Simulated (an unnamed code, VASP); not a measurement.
Two plane-wave programs on Sc

File INCAR:

```
PREC = Accurate ; ENCUT = 600
EDIFF = 1E-6 ; ISMEAR = 0
SIGMA = 0.1 ; LREAL = F
LASPH = T ; NELM = 100
ALGO = Normal ; ISIF = 3
LWAVE = F ; LCHARG = F
GGA = PE ; IBRION = 2
NSW = 100 ; EDIFFG = -0.01
```

The input KPOINTS:

```
regular mesh
0
Gamma
  12 12 8
```

File POSCAR:

```
Sc
1.0
    5.1232026697      0.0000000000      0.0000000000
   -2.5616013349      4.4368236607      0.0000000000
    0.0000000000      0.0000000000      5.8080781768
Sc
4
Direct
    0.0000000000      0.0000000000      0.2387640882
    0.0000000000      0.0000000000      0.7612359118
    0.3333333333      0.6666666667      0.0000000000
    0.6666666667      0.3333333333      0.0000000000
```

Input for the unnamed code:

```yaml
crystal:
  lattice:
    - [5.1232026697, 0.0, 0.0]
    - [-2.5616013349, 4.4368236607, 0.0]
    - [0.0, 0.0, 5.8080781768]
  atoms:
    - { symbol: Sc, position: [0.0, 0.0, 0.2387640882] }
    - { symbol: Sc, position: [0.0, 0.0, 0.7612359118] }
    - { symbol: Sc, position: [0.3333333333, 0.6666666667, 0.0] }
    - { symbol: Sc, position: [0.6666666667, 0.3333333333, 0.0] }
basis:
  ecutwfc: 420
kpoints:
  mp_grid: { grid: [12, 12, 8] }
hamiltonian:
  xc: pbe
scf:
  occupations: { method: gaussian, width: 0.1 }
output:
  forces: true
  stress: true
  eigenvalues: true
relax:
  adjacent_minimum: "off"
  f_tol: 0.01
  max_steps: 80
  cell: { stress_tol: 0.05 }
```

Alike in both runs: task relaxation of cell and atoms; functional PBE; k mesh 12 × 12 × 8; occupations gaussian, width 0.1 eV; no spin polarisation.

|  | VASP | unnamed code |
| --- | --- | --- |
| version | VASP 6.6.1 | unnamed code |
| potentials or method | VASP PAW PBE potentials, release 64 (Sc_sv) | scalar-relativistic, plane waves, PAW |
| plane-wave cutoff (eV) | 600 | 420 |
| valence electrons in the cell | 44 | 44 |

```csv
,VASP,unnamed code,unnamed code less VASP
"gap on the k mesh at the Fermi level, each at its own relaxed structure (eV)",none,none,-
relaxed volume (Å³/atom),32.93,32.87,-0.063
relaxed cell length with the largest relative difference (Å),5.129,5.124,-0.0045
```

A gap of «none» marks a metal or a gap that the smearing closes.
